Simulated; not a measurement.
Computed with DFT PBE, scalar-relativistic, plane waves, PAW. Settings: cutoff 420 eV, Γ-centred meshes spaced at most about 0.3 Å⁻¹ (2π included), Gaussian smearing. No spin polarisation.

All energies are static (0 K, no zero-point motion).

Two relaxed structures of InGaN₂:

A.

```cif
data_structure
_symmetry_space_group_name_H-M 'P-4m2'
_symmetry_Int_Tables_number 115
_cell_length_a 3.3770
_cell_length_b 3.3770
_cell_length_c 4.8390
_cell_angle_alpha 90.000
_cell_angle_beta 90.000
_cell_angle_gamma 90.000
_cell_volume 55.18
loop_
_atom_site_label
_atom_site_type_symbol
_atom_site_symmetry_multiplicity
_atom_site_Wyckoff_symbol
_atom_site_fract_x
_atom_site_fract_y
_atom_site_fract_z
_atom_site_occupancy
In1 In 1 a 0.00000 0.00000 0.00000 1
Ga1 Ga 1 c 0.50000 0.50000 0.50000 1
N1 N 2 g 0.50000 0.00000 0.27940 1
```

B.

```cif
data_structure
_symmetry_space_group_name_H-M 'P3m1'
_symmetry_Int_Tables_number 156
_cell_length_a 3.3961
_cell_length_b 3.3961
_cell_length_c 5.5602
_cell_angle_alpha 90.000
_cell_angle_beta 90.000
_cell_angle_gamma 120.000
_cell_volume 55.54
loop_
_atom_site_label
_atom_site_type_symbol
_atom_site_symmetry_multiplicity
_atom_site_Wyckoff_symbol
_atom_site_fract_x
_atom_site_fract_y
_atom_site_fract_z
_atom_site_occupancy
In1 In 1 a 0.00000 0.00000 0.99777 1
Ga1 Ga 1 c 0.66667 0.33333 0.49553 1
N1 N 1 c 0.66667 0.33333 0.14553 1
N2 N 1 a 0.00000 0.00000 0.60277 1
```

Question: Which is lower in energy, and by how much?

Answer: A is lower, by 20 meV/atom. A has In and Ga ordered on zinc blende sites, space group P-4m2 (No. 115), 13.8 Å³/atom and a gap of 0.19 eV on its mesh; B has In and Ga ordered on wurtzite sites, space group P3m1 (No. 156), 13.9 Å³/atom and a gap of 0.22 eV. In A, In has 4 N at 2.16 Å; Ga is surrounded by 4 N at 2.00 Å; around N lie 2 Ga at 2.00 Å and 2 In at 2.16 Å. In B, In is surrounded by 4 N at 2.13–2.20 Å; Ga is surrounded by 4 N at 1.95–2.05 Å; around N on its first site lie 1 Ga at 1.95 Å and 3 In at 2.13 Å; 1 more site not described. Origin: A, invented; B, reached from a Materials Project cell. Shaken at random and relaxed again, A came back. Shaken at random and relaxed again, B came back. The lowest form computed isn't among them: it has the chalcopyrite type, space group I-42d (No. 122), 13.7 Å³/atom and lies 25 meV/atom below the best shown.

Kohn–Sham gaps at this level usually fall short of measured ones. Some candidate types were left out of the draw beforehand, so a known form may be missing.

The preference for A is better read as an effect of cation order than as a preference for zinc blende stacking, since InN and GaN themselves both favour wurtzite. In A every N binds two In and two Ga, whereas in B the N sites split into an In-rich and a Ga-rich kind. In and Ga have the same valence, so the cost of that split is probably mainly elastic. The larger In and smaller Ga layers in B must share one basal plane, which stretches the Ga–N bonds within the Ga bilayer to 2.05 Å, against 1.95 Å along the axis. A keeps all its Ga–N bonds at 2.00 Å, closer to their natural length.

The chalcopyrite form fits this picture: it keeps the balanced surroundings of N but interleaves the cations in three dimensions, leaving the N atoms freer to shift towards Ga. A is therefore not the ground state even among the ordered forms computed, and separating stacking from ordering would take a wurtzite-derived cell with the same balanced N surroundings.
